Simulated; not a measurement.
# InN: a relaxation

Aim: for InN, find the bulk's equilibrium cell.

Method: DFT PBE+D3(BJ), scalar-relativistic, plane waves, PAW.

It takes space group F-43m (No. 216, cubic). Conventional cell: a = 5.005 Å, b = 5.005 Å, c = 5.005 Å, α = 90.00°, β = 90.00°, γ = 90.00°. Around In (site symmetry -43m) lie 4 N at 2.17 Å. N (site symmetry -43m) has 4 In at 2.17 Å as nearest neighbours.

Coordinates:

```cif
data_structure
_symmetry_space_group_name_H-M 'P 1'
_symmetry_Int_Tables_number 1
_cell_length_a 3.5393
_cell_length_b 3.5393
_cell_length_c 3.5393
_cell_angle_alpha 60.000
_cell_angle_beta 60.000
_cell_angle_gamma 60.000
_cell_volume 31.35
loop_
_atom_site_label
_atom_site_type_symbol
_atom_site_fract_x
_atom_site_fract_y
_atom_site_fract_z
_atom_site_occupancy
In1 In 0.00000 0.00000 0.00000 1
N1 N 0.25000 0.25000 0.25000 1
```

Source of the structure: the Materials Project (structure only).

The structure above is the start of the run; the results belong to its end.

```
                         quantity                                                                      value
bulk: relaxed cell (conventional)  a = 5.014 Å, b = 5.014 Å, c = 5.014 Å, α = 90.00°, β = 90.00°, γ = 90.00°
       bulk: space group (0.01 Å)                                                            F-43m (No. 216)
                     bulk: volume                                                              15.75 Å³/atom
```

What this shows: Relaxation left the bulk's volume within 0.5 % of the start. The runs have no spin, so no magnetic state was tried.

Q: Write the input and the launch command of the relaxation that these results rest on.

A: The one used for the relaxation. It is one of several that fit.

File input.yaml:

```yaml
crystal:
  lattice:
    - [0.0, 2.5026957437, 2.5026957437]
    - [2.5026957437, 0.0, 2.5026957437]
    - [2.5026957437, 2.5026957437, 0.0]
  atoms:
    - { symbol: In, position: [0.0, 0.0, 0.0] }
    - { symbol: "N", position: [0.25, 0.25, 0.25] }
basis:
  ecutwfc: 420
kpoints:
  mp_grid: { grid: [14, 14, 14] }
hamiltonian:
  xc: pbe
  dispersion: d3bj
scf:
  occupations: { method: gaussian, width: 0.1 }
output:
  forces: true
  stress: true
  eigenvalues: true
  write_density: true
  write_potential: true
  elf: true
  volumetric_format: npy
relax:
  adjacent_minimum: "off"
  f_tol: 0.005
  max_steps: 80
  cell: { stress_tol: 0.05 }
```

Started as:

```bash
$ dft run input.yaml --threads 4 --pin off --max-ram 10240MiB --backend cpu --events-out ev --progress --plain --runs-dir out
```

Wall times with 2 atoms in the input: PBE+D3(BJ) single point, 0.96 s; PBE+D3(BJ) cell relaxation, 4.4 s. They ran on 4 threads of Arm Neoverse V1. This isn't a like-for-like benchmark. The hosts were shared, and the program was a development build.
